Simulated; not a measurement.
The cell is ZnO (NiAs type); cell and atoms were relaxed with r2SCAN. It is hexagonal, P6_3/mmc (No. 194); a = 2.977 Å, c = 5.126 Å in the conventional setting, 9.83 Å³ an atom. Around Zn lie 6 O at 2.14 Å; around O lie 6 Zn at 2.14 Å.

5 runs of a PAW code on this cell differ in the functional (and in the settings that go with it). Levels are in eV from each run's valence top; v1 is the last filled band, c1 the first empty one.

Run A, mean stress 0.0 GPa (compression positive):

| point | v5 | v3 | v1 | c1 | c2 | c3 |
| --- | --- | --- | --- | --- | --- | --- |
| Γ | -1.68 | -1.27 | 0.00 | 1.36 | 6.39 | 9.54 |
| M | -4.01 | -2.60 | -0.05 | 6.83 | 7.28 | 7.82 |
| K | -3.75 | -2.12 | -1.85 | 6.91 | 8.82 | 10.06 |
| A | -3.76 | -0.55 | -0.55 | 4.47 | 4.47 | 11.87 |
| L | -4.00 | -1.42 | -1.20 | 5.89 | 5.89 | 10.70 |
| H | -3.96 | -3.33 | -0.34 | 8.17 | 8.17 | 8.62 |

Run B, mean stress +0.9 GPa (compression positive):

| point | v5 | v3 | v1 | c1 | c2 | c3 |
| --- | --- | --- | --- | --- | --- | --- |
| Γ | -1.49 | -1.10 | 0.00 | 2.50 | 7.46 | 11.12 |
| M | -4.11 | -2.54 | -0.07 | 7.94 | 8.67 | 9.27 |
| K | -3.77 | -2.43 | -2.02 | 8.32 | 10.36 | 11.30 |
| A | -4.02 | -0.49 | -0.49 | 5.69 | 5.69 | 13.13 |
| L | -4.71 | -1.51 | -1.25 | 7.14 | 7.14 | 12.15 |
| H | -4.36 | -3.74 | -0.40 | 9.67 | 9.67 | 9.76 |

Run C, mean stress -4.0 GPa (compression positive):

| point | v5 | v3 | v1 | c1 | c2 | c3 |
| --- | --- | --- | --- | --- | --- | --- |
| Γ | -1.49 | -1.10 | 0.00 | 3.67 | 8.75 | 12.50 |
| M | -4.16 | -2.57 | -0.07 | 9.23 | 9.98 | 10.57 |
| K | -3.77 | -2.46 | -2.03 | 9.64 | 11.72 | 12.64 |
| A | -4.03 | -0.49 | -0.49 | 6.91 | 6.91 | 14.49 |
| L | -4.77 | -1.52 | -1.26 | 8.41 | 8.41 | 13.55 |
| H | -4.38 | -3.79 | -0.41 | 11.01 | 11.01 | 11.07 |

Run D, mean stress +0.7 GPa (compression positive):

| point | v5 | v3 | v1 | c1 | c2 | c3 |
| --- | --- | --- | --- | --- | --- | --- |
| Γ | -1.48 | -1.09 | 0.00 | 3.19 | 8.20 | 11.90 |
| M | -4.14 | -2.56 | -0.07 | 8.69 | 9.43 | 10.03 |
| K | -3.79 | -2.45 | -2.03 | 9.07 | 11.14 | 12.08 |
| A | -4.05 | -0.49 | -0.49 | 6.43 | 6.43 | 13.90 |
| L | -4.74 | -1.52 | -1.26 | 7.88 | 7.88 | 12.93 |
| H | -4.39 | -3.77 | -0.40 | 10.44 | 10.44 | 10.51 |

Run E, mean stress -7.1 GPa (compression positive):

| point | v5 | v3 | v1 | c1 | c2 | c3 |
| --- | --- | --- | --- | --- | --- | --- |
| Γ | -1.65 | -1.24 | 0.00 | 0.71 | 5.53 | 8.52 |
| M | -4.03 | -2.58 | -0.05 | 5.96 | 6.28 | 6.91 |
| K | -3.78 | -2.12 | -1.87 | 5.85 | 7.84 | 9.12 |
| A | -3.82 | -0.54 | -0.54 | 3.78 | 3.78 | 10.85 |
| L | -4.02 | -1.43 | -1.20 | 5.00 | 5.00 | 9.64 |
| H | -4.01 | -3.33 | -0.34 | 7.18 | 7.18 | 7.68 |

**Question.** Match the runs to LDA, r2SCAN, HSE06, PBE0, r2SCAN0.

**Answer.** A is r2SCAN, B is HSE06, C is r2SCAN0, D is PBE0, E is LDA. In order of the gap: LDA 0.71, r2SCAN 1.36, HSE06 2.50, PBE0 3.19, r2SCAN0 3.67 eV. The stress vanishes for r2SCAN, which relaxed the cell.

Note: simulated data, non-magnetic, for a generated structure that need not be the stable one.

The stress of a hybrid is loosely converged in these runs.

The meshes of the hybrids are coarse, so their gaps aren't converged to the digits shown.

Time and hardware: 8 timed runs behind this (inputs of 4 atoms) took 3.2 to 66 s of wall time each (median 21 s), on 2 threads of Arm Neoverse V1. Among them: LDA single point, 3.2 s; PBE band structure, 3.3 s; r2SCAN relaxation, 18 s; PBE relaxation, 25 s; PBE0 single point, 56 s; r2SCAN0 single point, 66 s. Launch command: `dft run input.yaml --threads 2 --pin off --max-ram 2211MiB --backend cpu --events-out ev --progress --plain --runs-dir out`. The times give a sense of scale, and aren't a controlled comparison. The hosts were shared with other jobs. The program was a development build.
